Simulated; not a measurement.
A set of 12 reactions (group exchange), with CCSD(T)/CBS values in kJ/mol:

| reaction | ΔE |
| --- | --- |
| `CC[NH][AlH2]` + `BNC` → `CN[BH][AlH2]` + `CCN` | 134.4 |
| `OC[SiH2][SiH3]` + `F[CH2][AlH2]` → `F[CH]([AlH2])[SiH2][SiH3]` + CH₃OH | -14.6 |
| `CN[SiH2]OC` + `C=C(Cl)CC` → `CN[SiH](Cl)OC` + `C=CCC` | -162.7 |
| `F[BH][AlH2]` + GeH₄ → `[AlH2][BH][GeH3]` + H–F | 121.3 |
| `OB[Si](F)(F)Cl` + `BrCI` → `F[Si](F)(Cl)I` + `OBCBr` | -162.2 |
| `BCBCC#C` + `CF` → `C#CCCF` + `BCB` | 39.6 |
| `N[SiH2][O][GeH3]` + `CCNC` → `CN[CH2][GeH3]` + `CO[SiH2]N` | 116.6 |
| `[F][Ga]([SH])[SeH]` + `CBO` → `CB(O)[SeH]` + `[F][GaH][SH]` | 37.0 |
| `[TeH]B1CS1` + `N[SiH3]` → `N[SiH2][TeH]` + `B1CS1` | -6.4 |
| `CN(C)N` + `COC=O` → `CCOC=O` + `CNN` | -21.9 |
| `[InH2][B]1CO1` + SiH₄ → `[SiH3]B1CO1` + `[InH3]` | 19.0 |
| `C#[C][GeH2][OH]` + `[SbH3]` → `C#[C][GeH2][SbH2]` + H₂O | -36.6 |

Isolated molecules relaxed with PBE0-D4/def2-TZVP; ΔE leaves out vibrations. CBS: MP2 limit from def2 TZ/QZ plus the TZ coupled-cluster correction, frozen cores. This one scheme is used for every species. DFT in def2-TZVPP. B3LYP here is the variant with VWN-RPA as its local correlation; programs differ in this. Elements past krypton have def2 core potentials. For Br, Ga, Ge, I, In, Sb, Se, Te outer-core shells are correlated without core-valence functions, which leaves a few kJ/mol of doubt a bond. Scalar relativity is left out up to krypton. Each species was taken in one conformer, which may not be the lowest.

Problem. Give the mean, mean absolute and largest difference (level minus CCSD(T)/CBS, kJ/mol) for: PBE-D4, r2SCAN-D4, PBE0-D4, ωB97X-V, ωB97M-V, B2PLYP, B3LYP, HF/def2-TZVPP, MP2/def2-TZVPP, CCSD(T)/def2-TZVPP, SCS-MP2/def2-QZVPP, HF/CBS(def2), MP2/CBS(def2), CCSD/CBS(def2). (An estimate is asked.)

Solution. Computed: 
```tsv
level	mean	mean absolute	largest
PBE-D4	2.4	9.0	42.4
r2SCAN-D4	2.6	5.7	29.1
PBE0-D4	0.2	5.4	27.8
ωB97X-V	1.4	4.6	14.8
ωB97M-V	1.3	4.3	15.0
B2PLYP	3.3	5.0	17.9
B3LYP	2.5	6.7	21.8
HF/def2-TZVPP	-2.4	18.9	-88.0
MP2/def2-TZVPP	4.0	5.0	10.3
CCSD(T)/def2-TZVPP	2.8	2.9	11.8
SCS-MP2/def2-QZVPP	2.8	4.9	-12.5
HF/CBS(def2)	-2.1	19.3	-87.2
MP2/CBS(def2)	1.3	4.2	10.5
CCSD/CBS(def2)	-1.4	2.9	-16.7
```

The largest T1 diagnostic in the set is 0.016, for `B1CS1` (customary mark 0.02).

CCSD(T)/CBS is a level of theory with its own doubt, and the functionals carry their triple-zeta basis error, so these figures describe this set and don't rank the functionals.

Wall-clock times of runs on species here (2 to 14 atoms): PBE-D4/def2-TZVPP single point (48 runs), 0.2 to 3.9 s each on 2 to 4 threads, plus one NVIDIA H100 GPU for 2 of the runs; wB97X-V/def2-TZVPP single point (48 runs), 0.4 to 14 s each on 2 to 4 threads, plus one NVIDIA H100 GPU for 2 of the runs; CCSD(T)/def2-QZVPP single point (15 runs), 0.75 s to 8.2 min each on 2 to 4 threads, plus one NVIDIA H100 GPU for 5 of the runs; PBE0-D4/def2-TZVP vibrational analysis (39 runs), 0.8 s to 4.3 min each on 2 to 4 threads, plus one NVIDIA H100 GPU for one of the runs. They ran on various AMD EPYC and Arm Neoverse processors (where recorded). Some hosts and some GPUs were shared, so the times are rough. The program was a development build.
